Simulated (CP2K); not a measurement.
AgAu in CP2K: the effect of functional

AgAu:

```xyz
2
Lattice="3.0574 0.0000 0.0000 0.0000 3.0574 0.0000 0.0000 0.0000 4.2953" Properties=species:S:1:pos:R:3 pbc="T T T"
Ag    0.0000    0.0000    0.0000
Au    1.5287    1.5287    2.1476
```

The cell was built by a generator and needn't be a form met in nature.

Alike in all runs:

```yaml
Program: CP2K 2026.2
Potentials_or_basis: POTENTIAL_UZH Ag GTH-PBE-q11, Au GTH-PBE-q11; TZVP-MOLOPT-PBE-GTH basis
Density_cutoff: 9524 eV
k_mesh: 9 × 9 × 6
Occupations: fermi-dirac, width 0.05 eV
Spin: no spin polarisation
```

```csv
functional,pressure (GPa)
LDA,-16.6
PBEsol,-14.2
vdW-DF-cx,?
AM05,-14.3
optB88-vdW,-7.5
r2SCAN,-14.9
```

Question: What does the run with functional vdW-DF-cx give?

Answer: Pressure -12.7 GPa.

Caveats: the potentials were made for another functional, which shifts forces and pressure; the basis of atomic orbitals isn't converged, which shifts pressures, moduli and gaps.

Runs at the PBE level aren't shown here.

Run times: 6 timed runs behind this (inputs of 2 atoms) took 93 s to 4.1 min of wall time each (median 1.7 min), on one thread of Arm Neoverse V1. Among them: LDA band structure, 93 s; r2SCAN band structure, 4.1 min. Each time covers all that its run computed. The hosts were shared, so the times are rough.
